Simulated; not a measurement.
Input and steps of a relaxation of cell and atoms on Sn4TeSe3 placed in the structure of Ca4GaSi3 (space group No. 25) (PBEsol). The start is a rough guess from atomic radii.

```yaml
crystal:
  lattice:
    - [4.29828122, 0.0, 0.0]
    - [0.0, 4.83368733, 0.0]
    - [0.0, 0.0, 11.58871244]
  atoms:
    - { symbol: Sn, position: [0.0, 0.0, 0.36392359] }
    - { symbol: Sn, position: [0.0, 0.5, 0.85915965] }
    - { symbol: Sn, position: [0.5, 0.5, 0.13958888] }
    - { symbol: Sn, position: [0.5, 0.0, 0.63875489] }
    - { symbol: Te, position: [0.0, 0.0, 0.06847384] }
    - { symbol: Se, position: [0.0, 0.5, 0.56657809] }
    - { symbol: Se, position: [0.5, 0.5, 0.43462635] }
    - { symbol: Se, position: [0.5, 0.0, 0.92889571] }
kpoints:
  mp_grid: { grid: [6, 4, 2] }
hamiltonian:
  xc: pbesol
scf:
  occupations: { method: fermi_dirac, width: 0.03 }
relax:
  f_tol: 0.01
  cell: {}
  max_steps: 120
```

The trajectory has 12 recorded frames, each with positions in Å and forces in eV/Å. The last, and any step after a large change of cell, is solved on a basis re-selected at its cell; pressure is positive in compression.

Step 1: energy 0.0 meV/atom from step 1, largest force component 2.656 eV/Å, pressure -2.36 GPa
```xyz
8
Lattice="4.2983 0.0000 0.0000 0.0000 4.8337 0.0000 0.0000 0.0000 11.5887" Properties=species:S:1:pos:R:3:forces:R:3 pbc="T T T"
Sn    0.0000    0.0000    4.2174    0.0000    0.0000   -0.1087
Sn    0.0000    2.4168    9.9566    0.0000    0.0000   -0.3453
Sn    2.1491    2.4168    1.6177    0.0000    0.0000    0.3979
Sn    2.1491    0.0000    7.4023    0.0000    0.0000    0.1495
Te    0.0000    0.0000    0.7935    0.0000    0.0000    2.6125
Se    0.0000    2.4168    6.5659    0.0000    0.0000    1.8539
Se    2.1491    2.4168    5.0368    0.0000    0.0000   -1.9043
Se    2.1491    0.0000   10.7647    0.0000    0.0000   -2.6555
```

Step 2: energy -242.0 meV/atom from step 1, largest force component 2.420 eV/Å, pressure -2.87 GPa
```xyz
8
Lattice="4.3042 0.0000 0.0000 0.0000 4.6877 0.0000 0.0000 0.0000 11.4557" Properties=species:S:1:pos:R:3:forces:R:3 pbc="T T T"
Sn    0.0000    0.0000    4.1696    0.0000    0.0000   -0.1127
Sn    0.0000    2.3438    9.8172    0.0000    0.0000   -0.4093
Sn    2.1521    2.3438    1.6302    0.0000    0.0000    0.5653
Sn    2.1521    0.0000    7.3190    0.0000    0.0000    0.2344
Te    0.0000    0.0000    0.9742    0.0000    0.0000    2.0465
Se    0.0000    2.3438    6.6221    0.0000    0.0000    2.3275
Se    2.1521    2.3438    4.8421    0.0000    0.0000   -2.2311
Se    2.1521    0.0000   10.4486    0.0000    0.0000   -2.4201
```

Step 3: energy -457.1 meV/atom from step 1, largest force component 1.922 eV/Å, pressure -2.24 GPa
```xyz
8
Lattice="4.3020 0.0000 0.0000 0.0000 4.5518 0.0000 0.0000 0.0000 11.3550" Properties=species:S:1:pos:R:3:forces:R:3 pbc="T T T"
Sn    0.0000    0.0000    4.1264    0.0000    0.0000    0.2141
Sn    0.0000    2.2759    9.7022    0.0000    0.0000   -0.3900
Sn    2.1510    2.2759    1.6512    0.0000    0.0000    0.5935
Sn    2.1510    0.0000    7.2684    0.0000    0.0000    0.1422
Te    0.0000    0.0000    1.1296    0.0000    0.0000    1.0636
Se    0.0000    2.2759    6.7374    0.0000    0.0000    1.9222
Se    2.1510    2.2759    4.6376    0.0000    0.0000   -1.8998
Se    2.1510    0.0000   10.1671    0.0000    0.0000   -1.6457
```

Step 4: energy -584.5 meV/atom from step 1, largest force component 1.170 eV/Å, pressure -1.62 GPa
```xyz
8
Lattice="4.2544 0.0000 0.0000 0.0000 4.4353 0.0000 0.0000 0.0000 11.6351" Properties=species:S:1:pos:R:3:forces:R:3 pbc="T T T"
Sn    0.0000    0.0000    4.2634    0.0000    0.0000    0.1679
Sn    0.0000    2.2176    9.9426    0.0000    0.0000   -0.2084
Sn    2.1272    2.2176    1.7500    0.0000    0.0000    0.2288
Sn    2.1272    0.0000    7.4225    0.0000    0.0000    0.1231
Te    0.0000    0.0000    1.2680    0.0000    0.0000    0.6110
Se    0.0000    2.2176    7.0731    0.0000    0.0000    1.1699
Se    2.1272    2.2176    4.5512    0.0000    0.0000   -1.0021
Se    2.1272    0.0000   10.2697    0.0000    0.0000   -1.0902
```

Step 5: energy -651.4 meV/atom from step 1, largest force component 0.291 eV/Å, pressure +0.13 GPa
```xyz
8
Lattice="4.3196 0.0000 0.0000 0.0000 4.2740 0.0000 0.0000 0.0000 11.7271" Properties=species:S:1:pos:R:3:forces:R:3 pbc="T T T"
Sn    0.0000    0.0000    4.3613    0.0000    0.0000    0.0283
Sn    0.0000    2.1370   10.0447    0.0000    0.0000    0.1741
Sn    2.1598    2.1370    1.7481    0.0000    0.0000   -0.2650
Sn    2.1598    0.0000    7.4620    0.0000    0.0000   -0.1700
Te    0.0000    0.0000    1.3878    0.0000    0.0000    0.2910
Se    0.0000    2.1370    7.3314    0.0000    0.0000    0.2468
Se    2.1598    2.1370    4.4061    0.0000    0.0000   -0.0217
Se    2.1598    0.0000   10.1672    0.0000    0.0000   -0.2838
```

Step 6: energy -659.6 meV/atom from step 1, largest force component 0.157 eV/Å, pressure +0.18 GPa
```xyz
8
Lattice="4.3517 0.0000 0.0000 0.0000 4.2084 0.0000 0.0000 0.0000 11.8386" Properties=species:S:1:pos:R:3:forces:R:3 pbc="T T T"
Sn    0.0000    0.0000    4.4159    0.0000    0.0000    0.0604
Sn    0.0000    2.1042   10.2353    0.0000    0.0000   -0.0495
Sn    2.1758    2.1042    1.6679    0.0000    0.0000   -0.0616
Sn    2.1758    0.0000    7.5106    0.0000    0.0000   -0.1279
Te    0.0000    0.0000    1.4642    0.0000    0.0000    0.0939
Se    0.0000    2.1042    7.4944    0.0000    0.0000    0.1575
Se    2.1758    2.1042    4.3549    0.0000    0.0000    0.0138
Se    2.1758    0.0000   10.2114    0.0000    0.0000   -0.0864
```

Step 7: energy -660.6 meV/atom from step 1, largest force component 0.229 eV/Å, pressure -0.11 GPa
```xyz
8
Lattice="4.3526 0.0000 0.0000 0.0000 4.2361 0.0000 0.0000 0.0000 11.8511" Properties=species:S:1:pos:R:3:forces:R:3 pbc="T T T"
Sn    0.0000    0.0000    4.4581    0.0000    0.0000   -0.1175
Sn    0.0000    2.1181   10.2480    0.0000    0.0000    0.2085
Sn    2.1763    2.1181    1.6579    0.0000    0.0000   -0.0928
Sn    2.1763    0.0000    7.4763    0.0000    0.0000   -0.0404
Te    0.0000    0.0000    1.4778    0.0000    0.0000    0.2105
Se    0.0000    2.1181    7.5722    0.0000    0.0000   -0.2287
Se    2.1763    2.1181    4.3412    0.0000    0.0000    0.0875
Se    2.1763    0.0000   10.1727    0.0000    0.0000   -0.0270
```

Step 8: energy -662.4 meV/atom from step 1, largest force component 0.074 eV/Å, pressure 0.00 GPa
```xyz
8
Lattice="4.3273 0.0000 0.0000 0.0000 4.2462 0.0000 0.0000 0.0000 11.8132" Properties=species:S:1:pos:R:3:forces:R:3 pbc="T T T"
Sn    0.0000    0.0000    4.4736    0.0000    0.0000   -0.0341
Sn    0.0000    2.1231   10.2247    0.0000    0.0000    0.0141
Sn    2.1637    2.1231    1.6599    0.0000    0.0000   -0.0745
Sn    2.1637    0.0000    7.4042    0.0000    0.0000    0.0189
Te    0.0000    0.0000    1.5234    0.0000    0.0000    0.0568
Se    0.0000    2.1231    7.5110    0.0000    0.0000    0.0047
Se    2.1637    2.1231    4.3499    0.0000    0.0000    0.0142
Se    2.1637    0.0000   10.1060    0.0000    0.0000   -0.0002
```

Step 9: energy -662.8 meV/atom from step 1, largest force component 0.023 eV/Å, pressure -0.09 GPa
```xyz
8
Lattice="4.3192 0.0000 0.0000 0.0000 4.2636 0.0000 0.0000 0.0000 11.7847" Properties=species:S:1:pos:R:3:forces:R:3 pbc="T T T"
Sn    0.0000    0.0000    4.4737    0.0000    0.0000   -0.0129
Sn    0.0000    2.1318   10.2103    0.0000    0.0000    0.0071
Sn    2.1596    2.1318    1.6148    0.0000    0.0000   -0.0078
Sn    2.1596    0.0000    7.3938    0.0000    0.0000   -0.0050
Te    0.0000    0.0000    1.5376    0.0000    0.0000    0.0227
Se    0.0000    2.1318    7.4974    0.0000    0.0000    0.0182
Se    2.1596    2.1318    4.3194    0.0000    0.0000   -0.0233
Se    2.1596    0.0000   10.0918    0.0000    0.0000    0.0010
```

Step 10: energy -663.0 meV/atom from step 1, largest force component 0.017 eV/Å, pressure +0.03 GPa
```xyz
8
Lattice="4.3085 0.0000 0.0000 0.0000 4.2686 0.0000 0.0000 0.0000 11.7470" Properties=species:S:1:pos:R:3:forces:R:3 pbc="T T T"
Sn    0.0000    0.0000    4.4650    0.0000    0.0000    0.0174
Sn    0.0000    2.1343   10.1993    0.0000    0.0000   -0.0108
Sn    2.1543    2.1343    1.5774    0.0000    0.0000   -0.0045
Sn    2.1543    0.0000    7.3699    0.0000    0.0000   -0.0079
Te    0.0000    0.0000    1.5403    0.0000    0.0000    0.0010
Se    0.0000    2.1343    7.4868    0.0000    0.0000    0.0089
Se    2.1543    2.1343    4.2831    0.0000    0.0000   -0.0010
Se    2.1543    0.0000   10.0663    0.0000    0.0000   -0.0031
```

Step 11: energy -663.0 meV/atom from step 1, largest force component 0.004 eV/Å, pressure +0.01 GPa
```xyz
8
Lattice="4.3071 0.0000 0.0000 0.0000 4.2686 0.0000 0.0000 0.0000 11.7580" Properties=species:S:1:pos:R:3:forces:R:3 pbc="T T T"
Sn    0.0000    0.0000    4.4768    0.0000    0.0000    0.0031
Sn    0.0000    2.1343   10.2056    0.0000    0.0000    0.0043
Sn    2.1536    2.1343    1.5759    0.0000    0.0000   -0.0039
Sn    2.1536    0.0000    7.3736    0.0000    0.0000   -0.0017
Te    0.0000    0.0000    1.5510    0.0000    0.0000   -0.0036
Se    0.0000    2.1343    7.4950    0.0000    0.0000   -0.0008
Se    2.1536    2.1343    4.2832    0.0000    0.0000    0.0030
Se    2.1536    0.0000   10.0707    0.0000    0.0000   -0.0003
```

Step 12: energy -662.7 meV/atom from step 1, largest force component 0.004 eV/Å, pressure +0.01 GPa
```xyz
8
Lattice="4.3071 0.0000 0.0000 0.0000 4.2686 0.0000 0.0000 0.0000 11.7580" Properties=species:S:1:pos:R:3:forces:R:3 pbc="T T T"
Sn    0.0000    0.0000    4.4768    0.0000    0.0000    0.0032
Sn    0.0000    2.1343   10.2056    0.0000    0.0000    0.0044
Sn    2.1536    2.1343    1.5759    0.0000    0.0000   -0.0040
Sn    2.1536    0.0000    7.3736    0.0000    0.0000   -0.0018
Te    0.0000    0.0000    1.5510    0.0000    0.0000   -0.0037
Se    0.0000    2.1343    7.4950    0.0000    0.0000   -0.0009
Se    2.1536    2.1343    4.2832    0.0000    0.0000    0.0031
Se    2.1536    0.0000   10.0707    0.0000    0.0000   -0.0002
```

The walk took 11 steps and changed the volume by -10.2 %. The last SCF, on a fresh basis, lies 663 meV an atom below the first. At the end: it is orthorhombic, Pmm2 (No. 25); a = 4.269 Å, b = 4.307 Å, c = 11.758 Å in the conventional setting, 27.02 Å³ an atom. Sn is surrounded by 1 Te at 2.93 Å and 4 Se at 3.04 Å; Sn is surrounded by 5 Se at 2.71–3.04 Å; Sn is surrounded by 1 Se at 2.71 Å and 4 Te at 3.03 Å; Sn is surrounded by 5 Se at 2.70–3.03 Å; Te is surrounded by 5 Sn at 2.93–3.03 Å; Se is surrounded by 5 Sn at 2.71–3.03 Å; Se is surrounded by 5 Sn at 2.71–3.04 Å; Se is surrounded by 5 Sn at 2.70–3.04 Å.

Command: `dft run input.yaml --threads 4 --pin off --max-ram 4608MiB --backend cpu --events-out ev --progress --plain --runs-dir out`. It took 2.1 min on 4 threads of Arm Neoverse V1, on a shared host; peak host memory 0.84 GiB.

The cell comes from a prototype generator: it can be a known phase or a hypothetical one. Spin polarisation is off.
